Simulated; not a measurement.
In₂GaN₃, ordered on the zincblende lattice (I-4m2) with 6 atoms a cell, relaxed with r2SCAN. Space group I-4m2 (No. 119), tetragonal; conventional cell a = 3.402 Å, c = 14.605 Å, 14.09 Å³ an atom. Ga is surrounded by 4 N at 1.99 Å; N is surrounded by 2 Ga at 1.99 Å and 2 In at 2.15 Å; In is surrounded by 4 N at 2.15 Å; N is surrounded by 4 In at 2.15 Å.

```yaml
crystal:
  lattice:
    - [-1.70094, 1.70094, 7.30263]
    - [1.70094, -1.70094, 7.30263]
    - [1.70094, 1.70094, -7.30263]
  atoms:
    - { symbol: Ga, position: [0.00000, 0.00000, 0.00000] }
    - { symbol: N, position: [0.42963, 0.92963, 0.50000] }
    - { symbol: In, position: [0.33954, 0.33954, 0.00000] }
    - { symbol: N, position: [0.75000, 0.25000, 0.50000] }
    - { symbol: In, position: [0.66046, 0.66046, 0.00000] }
    - { symbol: N, position: [0.07037, 0.57037, 0.50000] }
```

3 runs of the program on this cell differ in the functional (and in the settings that go with it). Levels are in eV from each run's valence top; v1 is the last filled band, c1 the first empty one.

Run A, mean stress 0.0 GPa (compression positive):
```tsv
point	v4	v3	v2	v1	c1	c2
Γ	-1.61	-0.28	0.00	0.00	0.32	3.93
X	-3.10	-3.09	-2.51	-2.40	3.33	4.87
P	-2.92	-2.79	-2.68	-2.43	3.79	3.91
N	-1.63	-0.97	-0.74	-0.67	3.70	4.70
```

Run B, mean stress -1.0 GPa (compression positive):
```tsv
point	v4	v3	v2	v1	c1	c2
Γ	-1.72	-0.27	0.00	0.00	1.01	4.62
X	-3.26	-3.26	-2.64	-2.55	3.94	5.55
P	-3.08	-2.94	-2.81	-2.59	4.42	4.54
N	-1.70	-1.03	-0.80	-0.72	4.48	5.54
```

Run C, mean stress +4.5 GPa (compression positive):
```tsv
point	v4	v3	v2	v1	c1	c2
Γ	-1.57	-0.28	0.00	0.00	0.03	3.53
X	-3.01	-3.01	-2.44	-2.34	2.96	4.47
P	-2.84	-2.73	-2.62	-2.37	3.42	3.51
N	-1.59	-0.95	-0.72	-0.65	3.26	4.25
```

Question: Match the runs to PBE, r2SCAN, HSE06.

Answer: A is r2SCAN, B is HSE06, C is PBE. In order of the gap: PBE 0.03, r2SCAN 0.32, HSE06 1.01 eV. The stress vanishes for r2SCAN, which relaxed the cell.

Simulation only: spin-unpolarised, and no claim that this is the phase found in nature.

Spin-orbit coupling is left out, which matters wherever the heavy atoms make up the band edges.

The program warns that its thresholds are loose for a hybrid's stress.

Gaps or overlaps of about a tenth of an eV are at the limit of these meshes: between the points read a gap can be smaller or closed.

Wall time of the runs with 6 atoms in the input: PBE band structure, 8.8 s; r2SCAN single point, 18 s; PBE relaxation, 50 s; r2SCAN relaxation, 59 s; HSE06 single point, 3.4 min. They ran on 4 threads of Arm Neoverse V2. Launch command: `dft run input.yaml --threads 4 --pin off --max-ram 6451MiB --backend cpu --events-out ev --progress --plain --runs-dir out`. The times give a sense of scale, and aren't a controlled comparison. The hosts were shared with other jobs. The program was a development build.
